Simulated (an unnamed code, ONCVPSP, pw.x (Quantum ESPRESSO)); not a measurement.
**Equation-of-state test of one ONCV potential (C)**

```
Element                 : C
Generator               : ONCVPSP 4.0.1.1 (patched build)
Type                    : optimised norm-conserving Vanderbilt (ONCV)
Functional              : PBE
Relativity              : scalar-relativistic
Frozen core             : [He]
Valence charge          : 4
Reference configuration : 2s2 2p2
Partial waves           : 2s: rc 1.30 bohr, ncon 4, nbas 8, qcut 5.9 1/bohr, 2 projectors, debl 0.6 Ha; 2p: rc 1.85 bohr, ncon 3, nbas 6, qcut 8.6 1/bohr, 2 projectors, debl 1.8 Ha
Local potential         : polynomial inside 0.90 bohr (lpopt 5, dvloc0 2 Ha)
Core correction         : Teter function, fcfact 2.25, rcfact 1.35
```

Atomic tests: cutoffs needed: 18 Ha and 52 Ha (the cutoffs (Ha) at which the residual kinetic energy of the hardest occupied pseudo-wave falls to 1 and 0.1 mHa per electron); ghost test: no bound ghost flagged; no localised positive-energy state flagged; largest excitation error: +454 meV (all-electron minus pseudo) for 2s1 2p0, out of 4 test configurations.

Crystal test: fcc C in pw.x 7.5, no spin, 18³ k-points, Fermi–Dirac smearing 0.01 Ry, cutoffs 120/480 Ry. The reference is all-electron LAPW (unnamed code) with the same functional, mesh and smearing; V0 and B0 come from Birch–Murnaghan fits to the pressures at five volumes. Errors are pseudo minus all-electron; Δ is the rms difference of the E(V) curves that follow from these fits, minima aligned, over ±6 % about the mean V0. Mesh and smearing are coarse, so the numbers serve the comparison and aren't converged zero-temperature values; the lattice is a test structure that the element need not adopt.

| V (Å³/atom) | P all-electron (GPa) | P pseudo (GPa) |
| --- | --- | --- |
| 7.083 | 5.44 | 5.94 |
| 7.270 | 1.19 | 1.66 |
| 7.456 | -2.58 | -2.14 |
| 7.642 | -5.94 | -5.52 |
| 7.829 | -8.92 | -8.52 |

All-electron: a0 = 3.083 Å (V0 = 7.33 Å³/atom), B0 = 151.8 GPa.

Pseudopotential: mean pressure error (GPa): +0.44; a0 (Å): 3.086; a0 error (%): +0.10; B0 error (%): -0.4; Δ (meV/atom): 0.7.

Problem. At the middle volume, how do free energy and pressure move when the wave cutoff is lowered (ecutrho kept at four times it)?

Solution.

| cutoff (Ry) | shift of F (meV/atom) | shift of P (GPa) |
| --- | --- | --- |
| 54 | +7.7 | -0.27 |
| 72 | +3.1 | +0.00 |
| 96 | +2.3 | -0.06 |

Input at the middle volume:

```
&control
  calculation='scf', prefix='x', pseudo_dir='./', outdir='./tmp', tstress=.true., disk_io='none'
/
&system
  ibrav=0, nat=1, ntyp=1, ecutwfc=120, ecutrho=480, nbnd=9,
  occupations='smearing', smearing='fd', degauss=0.01
/
&electrons
  conv_thr=1e-09, mixing_beta=0.4, electron_maxstep=70
/
ATOMIC_SPECIES
C 1.0 C.UPF
CELL_PARAMETERS angstrom
  0.00000000 1.55057211 1.55057211
  1.55057211 0.00000000 1.55057211
  1.55057211 1.55057211 0.00000000
ATOMIC_POSITIONS crystal
C 0.0000 0.0000 0.0000
K_POINTS automatic
18 18 18 0 0 0
```

```bash
pw.x < C.scf.in > C.scf.out
```

Lines of the output:

```
Message from routine setup:
     using ibrav=0 with symmetry is DISCOURAGED, use correct ibrav instead
     lattice parameter (alat)  =       4.1439  a.u.
     unit-cell volume          =      50.3156 (a.u.)^3
     number of electrons       =         4.00
     number of Kohn-Sham states=            9
     kinetic-energy cutoff     =     120.0000  Ry
     charge density cutoff     =     480.0000  Ry
     scf convergence threshold =      1.0E-09
     Exchange-correlation= PBE
     number of k points=   195  Fermi-Dirac smearing, width (Ry)=  0.0100
     iteration #  1     ecut=   120.00 Ry     beta= 0.40
     total energy              =     -11.25512234 Ry
     estimated scf accuracy    <       0.00072821 Ry
     iteration #  2     ecut=   120.00 Ry     beta= 0.40
     total energy              =     -11.25511355 Ry
     estimated scf accuracy    <       0.00021708 Ry
     iteration #  3     ecut=   120.00 Ry     beta= 0.40
     total energy              =     -11.25512871 Ry
     estimated scf accuracy    <       0.00000401 Ry
     iteration #  4     ecut=   120.00 Ry     beta= 0.40
     total energy              =     -11.25512894 Ry
     estimated scf accuracy    <          4.6E-09 Ry
     iteration #  5     ecut=   120.00 Ry     beta= 0.40
     total energy              =     -11.25512894 Ry
     estimated scf accuracy    <          1.2E-09 Ry
     iteration #  6     ecut=   120.00 Ry     beta= 0.40
     the Fermi energy is    10.1096 ev
!    total energy              =     -11.25512894 Ry
     estimated scf accuracy    <          4.4E-11 Ry
     smearing contrib. (-TS)   =      -0.00172218 Ry
     The total energy is F=E-TS. E is the sum of the following terms:
     one-electron contribution =       4.28640390 Ry
     hartree contribution      =       0.40119072 Ry
     xc contribution           =      -3.42327578 Ry
     ewald contribution        =     -12.51772560 Ry
     convergence has been achieved in   6 iterations
          total   stress  (Ry/bohr**3)                   (kbar)     P=      -21.41
     Message from routine punch:
     Nothing written, as per user request (disk_io='none')
```

The run at the middle volume (195 k-points, 6 iterations) took about 34 s on one core of a shared host (Neoverse-N1, 64 threads, 124 GiB, load 54).
